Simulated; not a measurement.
Theory: DFT PBE, scalar-relativistic, plane waves, PAW. The final run on the 6-atom cell used 420 eV, a Γ-centred 12×12×12 mesh, 0.10 eV smearing and no spin polarisation.

The zero of energy is the elements' standard structures at the same level (Cl₂ as a molecule); no fitted shifts are applied.

Task: Propose a candidate for a trigonal metal made of Cl and Ge, with a formation energy near −0.38 eV/atom and about 29 Å³ per atom, in a cell of 6 atoms. Its symmetry should be R-3m (No. 166).

Result: Ge2Cl, space group R-3m (No. 166). Ge on its first site has 1 Cl at 2.18 Å and 3 Ge at 2.51 Å; Ge on its second site is surrounded by 4 Ge at 2.49–2.51 Å; around Cl lies 1 Ge at 2.18 Å.

```
CELL_PARAMETERS angstrom
2.06326 1.19122 11.80610
-2.06326 1.19122 11.80610
0.00000 -2.38245 11.80610
ATOMIC_POSITIONS crystal
Ge 0.27622 0.27622 0.27622
Ge 0.72378 0.72378 0.72378
Ge 0.03517 0.03517 0.03517
Ge 0.96483 0.96483 0.96483
Cl 0.21469 0.21469 0.21469
Cl 0.78531 0.78531 0.78531
```

The volume per atom is 29.0 Å³. The density is 3.4 g/cm³. The energy over the elements is −0.38 eV/atom and the gap on the 12×12×12 mesh of the 6-atom cell is 0.02 eV by band count, less than the smearing, so the run treats it as a metal.

It was reached by relaxing an invented guess, and it needn't be the stable form of this composition. Other answers may fit too; this one was computed.

No dispersion correction is applied, so the spacing and binding between layers, chains or molecules are poorly described. Symmetry constrained the relaxation, so the result can be a saddle point. Small gaps are read on the mesh alone, and bands can cross between its points.

Timing: of two of the runs behind this (PBE cell relaxation; inputs of 6 atoms), the shorter took 1.9 min of wall time and the longer 18 min, on one thread of Intel Xeon at 2.5 GHz (Skylake/Cascade Lake). Launch command: `dft run input.yaml --threads 1 --pin off --max-ram 2560MiB --backend cpu --events-out ev --progress --plain --runs-dir out`. The hosts were shared with other jobs. The program was a development build.
